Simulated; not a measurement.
**Cutoff convergence: H5PbCI3N2**

System: H5PbCI3N2 (parent space group No. 25, strained and rattled), 12 atoms in the cell.

```xyz
12
Lattice="-0.0903 0.0036 6.0527 6.2584 -0.0388 -0.0923 -0.0389 6.4984 0.0036" Properties=species:S:1:pos:R:3 pbc="T T T"
H     1.8809    2.7866    3.7898
H     1.8598    0.1362    3.8171
H     1.8729    1.3892    0.3511
H     1.8322    5.8832    5.3543
H     1.7599    3.4778    5.3252
Pb    4.9713    4.6655    1.9619
C     1.8514    1.4787    5.4102
I     5.0209    1.4039    2.0430
I     4.9165    4.6077    4.9426
I     1.8231    4.6497    1.7187
N     1.8439    0.2910    4.7612
N     1.8434    2.5912    4.8183
```

Computed with r²SCAN, plane waves, PAW datasets (generated soft set 1) (development build).

k-mesh 2×2×2 Γ-centred; Fermi–Dirac smearing of 0.15 eV; no spin polarisation; no spin–orbit coupling.

```tsv
cutoff (eV)	E − E(top) (meV/atom)	pressure at fixed basis (GPa)	corrected pressure (GPa)	rms force change (meV/Å)
300	76.1	-0.65	3.30	74.7
325	33.2	1.51	3.34	34.4
350	15.2	2.48	3.32	16.7
375	7.4	2.90	3.28	10.2
400	4.1	3.09	3.28	7.7
425	2.6	3.17	3.27	6.0
450	1.8	3.21	3.26	4.8
500	1.1	3.23	3.26	3.2
560	0.6	3.24	3.26	1.8
640	0.2	3.24	3.25	0.8
750	0.0	3.25	3.25	0.0
```

Against the 750 eV run, total energies lie within 1 meV/atom from 560 eV on. Forces lie within 20 meV/Å (rms) from 350 eV on. The pressure at a fixed basis moves by -3.89 GPa at 300 eV.

The k-mesh is modest, so these values aren't fully converged in k. Spin–orbit coupling is left out, which matters for 6p elements such as Tl, Pb and Bi.
